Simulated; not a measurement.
input.yaml

```yaml
crystal:
  lattice:
    - [-1.6607796409, 1.6607796409, 1.6607796409]
    - [1.6607796409, -1.6607796409, 1.6607796409]
    - [1.6607796409, 1.6607796409, -1.6607796409]
  atoms:
    - { symbol: Ge, position: [0.0, 0.0, 0.0] }
hamiltonian:
  xc: pbesol
  pseudopotentials:
    kind: paw
    paw:
      Ge: "pseudopotentials/Ge.paw"
basis:
  ecutwfc: 420
  fft_grid_basis: typed
kpoints:
  mp_grid: { grid: [15, 15, 15], shift: [0, 0, 0] }
magnetization:
  spin_polarized: false
scf:
  occupations: { method: fermi_dirac, width: 0.1 }
  lower_state_search: "off"
output:
  stress: true
```

Output

```
Warning: the record states the generating functional pbe (its physics header spells it `PBE`), which answers neither for hamiltonian.xc's functional nor for the pbesol family's — results may be inconsistent (PPs are generated against a specific XC)
Engine: dft, aarch64-unknown-linux-gnu
Pseudopotentials: kind: paw
Pseudopotential: Ge, paw, valence charge 14, recommended cutoff 420 eV (normal) 
Functional definition: PBEsol
  exchange = pbesol_x
  correlation = pbesol_c
Crystal: 1 atoms, lattice volume = 18.323 Å³
Basis set: ecut = 420 eV, 369 PW (Γ)
Bands: 11, of which v1, the nominal top of the filled ones, is band 7 counted from 1 (6 counted from 0)
Symmetry: 48 space group operations
Space group: Im-3m (ITA 229), of the structure as read, at distance tolerance 2.6e-5 Å
k-points: 120 of 3375
Non-local potential: Ge, projectors of the file, l = 0: 2, l = 1: 2, l = 2: 3, l = 3: 1
PAW form: soft (Blöchl's): semilocal exchange-correlation on the pseudo side does not see the compensation charge
PAW frozen core: Ge, regenerated for the run's functional, and the local potential with it (the file was generated under x = pbe(κ = 0.804, μ = 0.2195149727645171), c = pbe(β = 0.06672455060314922))
PAW one-centre angular grid: Ge, 590 points (default); XC on 64 Gauss nodes
Initial density: superposition of atomic densities (neutral atoms: chi_scale 0, normalization atom), corrected by the library's trained network
Initial wavefunctions: pseudopotential atomic-orbital guess
Functional: x = pbesol(κ = 0.804, μ = 0.12345679012345678), c = pbesol(β = 0.046)
SCF iter   1: F=—  HF=-4253.228477 eV  |F-HF|=—  |Δ(HF+E_count)|=         —  Δρ=1.40e-3  dr2=2.67e-4  ethr=1.77e-3  ⟨swp⟩=5.0  Hψ=7146  notcnv=0
SCF iter   2: F=—  HF=-4253.228045 eV  |F-HF|=—  |Δ(HF+E_count)|=   4.32e-4  Δρ=4.54e-4  dr2=1.20e-5  ethr=1.91e-6  ⟨swp⟩=2.0  Hψ=3120  notcnv=0
SCF iter   3: F=—  HF=-4253.228053 eV  |F-HF|=—  |Δ(HF+E_count)|=   8.51e-6  Δρ=2.14e-4  dr2=2.48e-6  ethr=8.55e-8  ⟨swp⟩=2.0  Hψ=2146  notcnv=0
iter 4 did not close the SCF: its close was put off for the readings that it lacked (scf_convergence_deferred on its scf_iter line)
SCF iter   4: F=-4253.228057 eV  HF=-4253.228057 eV  |F-HF|=2.23e-8  |Δ(HF+E_count)|=   3.53e-6  Δρ=1.59e-5  dr2=1.55e-8  ethr=1.77e-8  ⟨swp⟩=2.0  Hψ=1547  notcnv=0
iter 5 did not close the SCF: its close was put off for the readings that it lacked (scf_convergence_deferred on its scf_iter line)
SCF iter   5: F=-4253.228057 eV  HF=-4253.228057 eV  |F-HF|=8.92e-10  |Δ(HF+E_count)|=   2.34e-8  Δρ=1.82e-6  dr2=4.69e-10  ethr=1.10e-10  ⟨swp⟩=2.2  Hψ=1656  notcnv=0
SCF iter   6: F=-4253.228057 eV  HF=-4253.228057 eV  |F-HF|=3.64e-12  |Δ(HF+E_count)|=  4.07e-10  Δρ=1.03e-7  dr2=1.62e-12  ethr=3.35e-12  ⟨swp⟩=1.0  Hψ=3947  notcnv=0
SCF 1 converged in 6 iterations: F = -4253.228057 eV  dr2 = 1.62e-12
SCF converged after 6 iterations
Free energy (F): -4253.228057 eV
Harris-Foulkes:  -4253.228057 eV  (|F-HF|=3.64e-12)
Internal energy: -4253.210758 eV  (E = F + TS)
E sigma→0 (E₀):  -4253.219407 eV
Entropy (-TS):   -0.017299 eV (-17.299 meV/atom)
Fermi energy:    11.390083 eV
--- Per-component energies (eV) ---
  E_band       = -108.913596
  E_kinetic    = 110.685074
  E_local      = -2104.630172  (includes V_loc(G=0)·N_el)
  E_nonlocal   = 416.826692
  E_hartree    = 919.941980
  E_xc         = -75.257501
  E_vxc        = -64.977479  (∫ρ·V_xc dr)
  E_paw        = -1975.565800  (= ΣΔE_a)
  E_vpaw       = -306.701837  (= ΣTr[D̂ρ^β])
  E_aug_tail   = 0.000235  (compensation charges beyond the density's cutoff)
  E_ewald      = -1546.129203
  E_core_change = 0.917936  (= ΣΔE_core)
  E_smearing   = -0.017299  (= −TS)
  E_closure    = -0.000000  (closes the sum)
  Σ components = -4253.228057   (vs F -4253.228057, Δ=0.00e0)
--- Stress (GPa, compression-positive) ---
       -0.543142      -0.000000      -0.000000
        0.000000      -0.543142       0.000000
        0.000000       0.000000      -0.543142
  P = ⅓ Tr σ = -0.5431 GPa (-5.431 kbar)
```

The PBEsol equation of state behind this took 1.3 s on 2 threads (processor not recorded). The program was a development build.
